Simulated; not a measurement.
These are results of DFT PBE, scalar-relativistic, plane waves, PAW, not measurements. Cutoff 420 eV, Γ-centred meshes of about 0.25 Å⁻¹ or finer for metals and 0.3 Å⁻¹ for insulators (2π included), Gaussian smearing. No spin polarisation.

Relaxed structures of SrMgTa3Sb, with energies over the first row. Coordination counts Mg, Sr or Ta atoms around Sb (for each partner element, those within 1.25 times its shortest distance or 1.15 times the sum of covalent radii, where it is the nearest in units of that sum or under 1.3; a plus sign parts groups by distance over the sum of covalent radii).

| # | form | sites | V (Å³/atom) | coordination | ΔE (meV/atom) |
| --- | --- | --- | --- | --- | --- |
| 1 | P2/m | Sr 1c; Mg 1h; Ta 2m, 1e; Sb 1b | 24.3 | Sb 6+6 | 0 |
| 2 | P-6m2 | Sr 1a; Mg 1e; Ta 3k; Sb 1c | 23.3 | Sb 9+3 | 47 |

A further structure, relaxed alike:

```cif
data_structure
_symmetry_space_group_name_H-M 'P4mm'
_symmetry_Int_Tables_number 99
_cell_length_a 4.1492
_cell_length_b 4.1492
_cell_length_c 9.4759
_cell_angle_alpha 90.000
_cell_angle_beta 90.000
_cell_angle_gamma 90.000
_cell_volume 163.14
loop_
_atom_site_label
_atom_site_type_symbol
_atom_site_symmetry_multiplicity
_atom_site_Wyckoff_symbol
_atom_site_fract_x
_atom_site_fract_y
_atom_site_fract_z
_atom_site_occupancy
Sr1 Sr 1 b 0.50000 0.50000 0.49645 1
Mg1 Mg 1 b 0.50000 0.50000 0.90116 1
Ta1 Ta 2 c 0.50000 0.00000 0.14073 1
Ta2 Ta 1 a 0.00000 0.00000 0.32710 1
Sb1 Sb 1 a 0.00000 0.00000 0.89367 1
```

**Question.** Where does it fall in the ranking, and at what energy?

**Answer.** It is the highest, 102 meV/atom above row 1, with space group P4mm (No. 99) and 27.2 Å³/atom. Counting Mg, Sr or Ta atoms around Sb, this cell has Sb 8 and row 1 has Sb 6+6. Around Sr lie 4 Ta at 3.34 Å, 1 Mg at 3.83 Å, 4 Ta at 3.96 Å and 4 Sr at 4.15 Å; Mg has 4 Sb at 2.93 Å, 4 Ta at 3.08 Å and 1 Sr at 3.83 Å; around Ta on a site of symmetry 2mm lie 2 Ta at 2.72 Å, 4 Ta at 2.93 Å, 2 Mg at 3.08 Å, 2 Sb at 3.13 Å and 2 Sr at 3.96 Å; Sb is surrounded by 4 Mg at 2.93 Å and 4 Ta at 3.13 Å; 1 more site not described.

Even the lowest cell shown lies +0.24 eV/atom against the elements' standard structures at this level. These runs have no spin–orbit coupling, which can matter for Sb and Ta. With atoms moved at random, row 2 (by 12 meV/atom) fell into a lower structure and row 1 came back. The further cell had no clear such test and can be a saddle point. Some structure types and database cells were kept out of the candidates from the start, so a known form may be missing.

Wall-clock times, where recorded: PBE cell relaxation (3 runs, 6 atoms), 35 to 91 s each on one thread; PBE phonon run, 6.1 min on 3 threads. They ran on Intel Xeon 6975P-C (Granite Rapids). Launch command of the longest: `dft run input.yaml --threads 3 --pin off --max-ram 7680MiB --backend cpu --events-out ev --progress --plain --runs-dir out`. The times give a sense of scale, and aren't a controlled comparison. The hosts were shared, and the program was a development build.
